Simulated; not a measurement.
Input

```yaml
crystal:
  lattice:
    - [3.7338868638, 0.0, 0.0]
    - [-1.8669434319, 3.2336408789, 0.0]
    - [0.0, 0.0, 6.025808951]
  atoms:
    - { symbol: Dy, position: [0.3333333333, 0.6666666667, 0.25], spin: 4.684, spin_axis: [0, 0, 1] }
    - { symbol: Dy, position: [0.6666666667, 0.3333333333, 0.75], spin: 4.684, spin_axis: [0, 0, 1] }
hamiltonian:
  xc: rpbe
  pseudopotentials:
    kind: paw_fr
    paw:
      Dy: "pseudopotentials/Dy.paw"
basis:
  ecutwfc: 420
  fft_grid_basis: typed
kpoints:
  mp_grid: { grid: [10, 10, 5], shift: [0, 0, 0] }
magnetization:
  noncollinear: true
  spin_orbit: true
scf:
  occupations: { method: fermi_dirac, width: 0.05 }
```

Output

```
band count auto-derived: 60 (N_el = 40.0; filled up to band 40; 48 by the electrons, moments and atoms)
Engine: dft, aarch64-unknown-linux-gnu
Pseudopotentials: kind: paw_fr
Pseudopotential: Dy, paw_fr, valence charge 20, recommended cutoff 420 eV (normal) 
Functional definition: RPBE
  parameter kappa = 0.804
  parameter beta = 0.06672455060314922
  exchange = rpbe_x(kappa = kappa, mu = beta*pi^2/3)
  correlation = pbe_c(beta = beta)
Crystal: 2 atoms, lattice volume = 72.756 Å³
Basis set: ecut = 420 eV, 1413 PW (Γ)
Bands: 60, of which v1, the nominal top of the filled ones, is band 40 counted from 1 (39 counted from 0)
Symmetry: 12 space group operations + 12 with time reversal
Magnetic group: BNS 194.270 (UNI 1500), of the structure as read, at distance tolerance 4.2e-5 Å
k-points: 42 of 500 (time reversal used)
Projection manifold: j_resolved (fully-relativistic pseudo-atomic orbitals)
Non-local potential: Dy, projectors of the file, l = 0: 3, l = 1: 4, l = 2: 4, l = 3: 6
PAW form: soft (Blöchl's): semilocal exchange-correlation on the pseudo side does not see the compensation charge
PAW frozen core: Dy, regenerated for the run's functional, and the local potential with it (the file was generated under x = pbe(κ = 0.804, μ = 0.2195149727645171), c = pbe(β = 0.06672455060314922))
PAW one-centre angular grid: Dy, 590 points (default); XC on its mesh's 2849 points in the sphere
Initial density: superposition of atomic densities (chi_scale 0.1, normalization cell)
Starting moments: Σ|m| = 9.368 μB on 2 of 2 sites
Initial wavefunctions: pseudopotential atomic-orbital guess
Functional: x = rpbe, c = pbe(β = 0.06672455060314922)
SCF iter   1: F=—  HF=-21255.142200 eV  |F-HF|=—  |Δ(HF+E_count)|=         —  Δρ=3.01e-1  dr2=1.64e-1  dr2_m=1.51e1  ethr=3.10e-3  |M|=9.98e0 ∫|m|=9.99e0 μB  |m|>n=0.0e0 m-floor=0.0e0 τ_xc=2.2e-47  β_m=0.30  ⟨swp⟩=7.4  Hψ=12978  notcnv=0  defer=3
Mixer restart at iter 1: flushing history
spin=Noncollinear: Kerker preconditioning applied to the charge; magnetization (m_x, m_y, m_z) channels mix plain (no charge-response kernel on spin).
SCF iter   2: F=—  HF=-21255.876979 eV  |F-HF|=—  |Δ(HF+E_count)|=   7.35e-1  Δρ=2.22e-1  dr2=8.37e-2  dr2_m=8.27e0  ethr=4.09e-4  |M|=1.00e1 ∫|m|=1.00e1 μB  |m|>n=0.0e0 m-floor=0.0e0 τ_xc=7.4e-19  β_m=0.65  ⟨swp⟩=3.0  Hψ=4951  notcnv=0  defer=77
SCF iter   3: F=—  HF=-21257.996624 eV  |F-HF|=—  |Δ(HF+E_count)|=    2.12e0  Δρ=1.88e-2  dr2=2.24e-1  dr2_m=9.41e-3  ethr=2.09e-4  |M|=9.91e0 ∫|m|=9.92e0 μB  |m|>n=0.0e0 m-floor=0.0e0 τ_xc=1.3e-18  β_m=0.53  ⟨swp⟩=5.4  Hψ=6823  notcnv=0  defer=81
...
SCF converged after 21 iterations
Stability not checked: this state was not tested for a lower state beside it, because this non-collinear magnet's GGA is evaluated by the locally collinear projection, under which the energy is not smooth in the magnetisation (locally_collinear_gga; see scf.lower_state_search)
Magnetization: |M| = 9.5303 μB,  M = (-0.0000, +0.0000, +9.5303) μB
Absolute magnetization: 9.5588 μB (∫|m|, with the PAW one-centre terms)
  site 0: m = (-0.0000, +0.0000, +4.6507) μB, |m| = 4.6507 μB  (R = 1.53 Å)
  site 1: m = (-0.0000, +0.0000, +4.6507) μB, |m| = 4.6507 μB  (R = 1.53 Å)
Free energy (F): -21257.363733 eV
Harris-Foulkes:  -21257.363733 eV  (|F-HF|=8.76e-8)
Internal energy: -21257.261290 eV  (E = F + TS)
E sigma→0 (E₀):  -21257.312512 eV
Entropy (-TS):   -0.102442 eV (-51.221 meV/atom)
Fermi energy:    10.656151 eV
--- Per-component energies (eV) ---
  E_band       = -79.500910
  E_kinetic    = 726.850536
  E_local      = -7300.660722  (includes V_loc(G=0)·N_el)
  E_nonlocal   = 1554.282215
  E_hartree    = 3015.754325
  E_xc         = -362.839221
  E_vxc        = -415.362706  (∫ρ·V_xc dr)
  E_paw        = -13869.902175  (= ΣΔE_a)
  E_vpaw       = -676.134998  (= ΣTr[D̂ρ^β])
  E_aug_tail   = -0.000007  (compensation charges beyond the density's cutoff)
  E_ewald      = -5020.466134
  E_core_change = -0.280108  (= ΣΔE_core)
  E_smearing   = -0.102442  (= −TS)
  E_closure    = 0.000000  (closes the sum)
  Σ components = -21257.363733   (vs F -21257.363733, Δ=0.00e0)
--- Band table (eV; the first three rows and the last of 42) ---
  k-point 0: bands = ["-36.4650", "-36.4333", "-34.4174", "-34.3801", "-15.3575", "-15.2536", "-14.9488", "-14.7546", "-10.7521", "-10.6763", "-10.4850", "-10.1622", "-10.1371", "-9.6639", "-9.3386", "-9.2546", "5.7627", "6.1974", "7.0141", "7.0569", "7.1384", "7.1553", "7.2834", "7.3041", "7.3059", "7.3285", "7.6823", "7.7016", "7.9186", "7.9943", "8.2652", "8.2770", "8.6995", "9.1399", "10.2336", "10.3013", "10.3964", "10.4371", "10.6163", "10.6518", "11.1081", "11.1476", "11.1644", "11.4464", "11.4964", "11.6409", "11.7168", "11.7345", "11.9265", "11.9275", "12.5337", "12.7004", "12.7577", "13.0804", "13.1281", "13.2397", "13.3257", "13.3340", "13.6531", "13.7308"]
  k-point 1: bands = ["-36.4620", "-36.4363", "-34.4139", "-34.3837", "-15.3474", "-15.2634", "-14.9301", "-14.7730", "-10.7449", "-10.6836", "-10.4564", "-10.1955", "-10.0949", "-9.7123", "-9.3306", "-9.2627", "6.0033", "6.4427", "7.0177", "7.0523", "7.1383", "7.1519", "7.2903", "7.3043", "7.3060", "7.3272", "7.6856", "7.7016", "7.9226", "7.9805", "8.2498", "8.2793", "8.4250", "8.8483", "10.2312", "10.2685", "10.4046", "10.4375", "10.6211", "10.6504", "11.1115", "11.1351", "11.1428", "11.4556", "11.4998", "11.6522", "11.7203", "11.7282", "11.9279", "11.9301", "12.4498", "12.4593", "12.6287", "12.9127", "13.0339", "13.0393", "13.1354", "13.2066", "13.5328", "13.7502"]
  k-point 2: bands = ["-36.4541", "-36.4443", "-34.4046", "-34.3930", "-15.3213", "-15.2892", "-14.8814", "-14.8214", "-10.7260", "-10.7026", "-10.3795", "-10.2799", "-9.9814", "-9.8355", "-9.3097", "-9.2838", "6.6706", "7.0276", "7.0407", "7.1211", "7.1399", "7.1450", "7.3041", "7.3059", "7.3061", "7.3203", "7.5835", "7.6931", "7.6995", "7.9354", "7.9588", "8.0450", "8.2846", "8.2897", "10.2274", "10.2332", "10.4227", "10.4365", "10.6328", "10.6443", "11.1203", "11.1320", "11.3298", "11.4860", "11.5090", "11.6821", "11.7125", "11.9116", "11.9205", "11.9285", "11.9740", "12.4280", "12.4646", "12.6108", "12.6230", "12.7955", "13.0053", "13.1679", "13.2100", "13.3847"]
  k-point 41: bands = ["-36.4290", "-36.4277", "-34.3748", "-34.3734", "-15.4187", "-15.4126", "-14.9116", "-14.9047", "-11.0024", "-10.9785", "-10.4340", "-10.4095", "-9.9737", "-9.9121", "-9.5994", "-9.5435", "7.0031", "7.0086", "7.1467", "7.1560", "7.2456", "7.2494", "7.2715", "7.2794", "7.6880", "7.7016", "7.9921", "7.9959", "8.3479", "8.3515", "9.8676", "10.0328", "10.1932", "10.2761", "10.3167", "10.3359", "10.5176", "10.5530", "10.5608", "10.5933", "10.6382", "10.7776", "10.9275", "10.9898", "11.0690", "11.2317", "11.3007", "11.3903", "11.4187", "11.4752", "11.5775", "11.6307", "11.6861", "11.7849", "11.8537", "11.9744", "13.2261", "13.8103", "13.8929", "14.5501"]
```

With an open f shell the SCF can settle in more than one state.

Timing: the run behind this (2 atoms in its input) needed 3.2 min of wall time on 4 threads (processor not recorded). The program was a development build.
